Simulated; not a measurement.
All numbers below come from DFT PBE, scalar-relativistic, plane waves, PAW. Several structures of Hf₄N from a search were relaxed, and the powder pattern of one of them was computed from 10° to 70° in 2θ (λ = 1.5406 Å).

Cu Kα1 powder pattern (kinematic, no thermal factors).
```json
{"2θ (°)": "32.12", "relative intensity": "22"}
{"2θ (°)": "34.85", "relative intensity": "24"}
{"2θ (°)": "36.67", "relative intensity": "100"}
{"2θ (°)": "48.12", "relative intensity": "17"}
{"2θ (°)": "57.26", "relative intensity": "20"}
{"2θ (°)": "63.68", "relative intensity": "21"}
{"2θ (°)": "67.19", "relative intensity": "3"}
{"2θ (°)": "68.81", "relative intensity": "21"}
{"2θ (°)": "69.95", "relative intensity": "16"}
```

Question: Which structure gives it?
A.

```
Hf N
1.0
     4.51228    0.00000    0.00000
     0.00000    4.51228    0.00000
     0.00000    0.00000    4.51228
Hf N
4 1
Direct
  0.00000 0.00000 0.00000
  0.50000 0.50000 0.00000
  0.50000 0.00000 0.50000
  0.00000 0.50000 0.50000
  0.50000 0.50000 0.50000
```

B.

```
Hf N
1.0
     3.21503    0.00000    0.00000
    -1.60751    2.78430    0.00000
     0.00000    0.00000   10.28973
Hf N
4 1
Direct
  0.66667 0.33333 0.87378
  0.33333 0.66667 0.12622
  0.66667 0.33333 0.37701
  0.33333 0.66667 0.62299
  0.00000 0.00000 0.00000
```

C.

```
Hf N
1.0
    -2.24716    2.24716    4.59680
     2.24716   -2.24716    4.59680
     2.24716    2.24716   -4.59680
Hf N
4 1
Direct
  0.50000 0.00000 0.50000
  0.00000 0.50000 0.50000
  0.24129 0.24129 0.00000
  0.75871 0.75871 0.00000
  0.00000 0.00000 0.00000
```

Answer: B. Its strongest line, at 2θ = 36.67°, has d = λ/(2 sin θ) = 2.449 Å and is the (1 0 2) reflection of the conventional P-3m1 cell with a = 3.215 Å, c = 10.290 Å. The others have their strongest lines at 34.3° (I4/mmm); 34.4° (Pm-3m). In energy it lies 17 meV/atom above the lowest of those shown.

These are computed cells and needn't be stable.

Time and hardware: 3 of the runs behind this (PBE cell relaxation; inputs of 5 atoms) took 14 to 59 s of wall time each, on one thread of AMD EPYC 9R45 (Zen 5). Launch command: `dft run input.yaml --threads 1 --pin off --max-ram 2560MiB --backend cpu --events-out ev --progress --plain --runs-dir out`. The hosts were shared, and the program was a development build.
